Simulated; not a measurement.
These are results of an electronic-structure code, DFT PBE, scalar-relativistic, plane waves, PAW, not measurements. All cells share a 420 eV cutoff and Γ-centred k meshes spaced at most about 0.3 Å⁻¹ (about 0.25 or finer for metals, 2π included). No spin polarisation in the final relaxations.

All energies are static (0 K, no zero-point motion). All come from trial cells, and lower structures may exist.

Question: Order these relaxed structures of Si₂Sn₃ by energy, lowest first, with the energy over the lowest of them.
A.

```cif
data_structure
_symmetry_space_group_name_H-M 'P-6m2'
_symmetry_Int_Tables_number 187
_cell_length_a 3.6324
_cell_length_b 3.6324
_cell_length_c 21.0016
_cell_angle_alpha 90.000
_cell_angle_beta 90.000
_cell_angle_gamma 120.000
_cell_volume 239.98
loop_
_atom_site_label
_atom_site_type_symbol
_atom_site_symmetry_multiplicity
_atom_site_Wyckoff_symbol
_atom_site_fract_x
_atom_site_fract_y
_atom_site_fract_z
_atom_site_occupancy
Si1 Si 2 g 0.00000 0.00000 0.93399 1
Si2 Si 1 b 0.00000 0.00000 0.50000 1
Si3 Si 1 c 0.33333 0.66667 0.00000 1
Sn1 Sn 2 g 0.00000 0.00000 0.71088 1
Sn2 Sn 2 h 0.33333 0.66667 0.83219 1
Sn3 Sn 2 h 0.33333 0.66667 0.41421 1
```

B.

```cif
data_structure
_symmetry_space_group_name_H-M 'I4/mmm'
_symmetry_Int_Tables_number 139
_cell_length_a 3.3558
_cell_length_b 3.3558
_cell_length_c 20.3434
_cell_angle_alpha 90.000
_cell_angle_beta 90.000
_cell_angle_gamma 90.000
_cell_volume 229.10
loop_
_atom_site_label
_atom_site_type_symbol
_atom_site_symmetry_multiplicity
_atom_site_Wyckoff_symbol
_atom_site_fract_x
_atom_site_fract_y
_atom_site_fract_z
_atom_site_occupancy
Si1 Si 4 e 0.00000 0.00000 0.27175 1
Sn1 Sn 4 e 0.50000 0.50000 0.37762 1
Sn2 Sn 2 b 0.50000 0.50000 0.00000 1
```

C.

```cif
data_structure
_symmetry_space_group_name_H-M 'P6_3/mmc'
_symmetry_Int_Tables_number 194
_cell_length_a 3.6447
_cell_length_b 3.6447
_cell_length_c 21.2974
_cell_angle_alpha 90.000
_cell_angle_beta 90.000
_cell_angle_gamma 120.000
_cell_volume 245.01
loop_
_atom_site_label
_atom_site_type_symbol
_atom_site_symmetry_multiplicity
_atom_site_Wyckoff_symbol
_atom_site_fract_x
_atom_site_fract_y
_atom_site_fract_z
_atom_site_occupancy
Si1 Si 4 f 0.33333 0.66667 0.02528 1
Sn1 Sn 2 c 0.33333 0.66667 0.25000 1
Sn2 Sn 4 f 0.33333 0.66667 0.62694 1
```

Answer: C (0 meV/atom), B (55 meV/atom), A (67 meV/atom). Forms: C P6_3/mmc; B I4/mmm; A P-6m2. Counting Si atoms around Sn (those within 1.25 times the shortest such distance or 1.15 times the sum of covalent radii; the shortest distance is added where it is long for a bond; a slash parts the counts of unlike sites): C has Sn 2 from 4.8 Å/4 from 3.0 Å; B has Sn 5 from 3.0 Å/2+8 from 4.6 Å; A has Sn 2 from 4.4 Å/3/3+1 from 3.0 Å. Even the lowest lies +0.21 eV/atom against the elements.

For metals, differences of a few meV/atom aren't resolved. Cells relaxed within their symmetry can be saddle points. Some types were kept out of the candidates beforehand, so the set may lack a known form.

Time and hardware: 3 of the runs behind this (PBE cell relaxation; inputs of 5 to 10 atoms) needed 79 s to 5.9 min of wall time each, on one thread of AMD EPYC 9R45 (Zen 5). Launch command: `dft run input.yaml --threads 1 --pin off --max-ram 2560MiB --backend cpu --events-out ev --progress --plain --runs-dir out`. The hosts were shared with other jobs. The program was a development build.
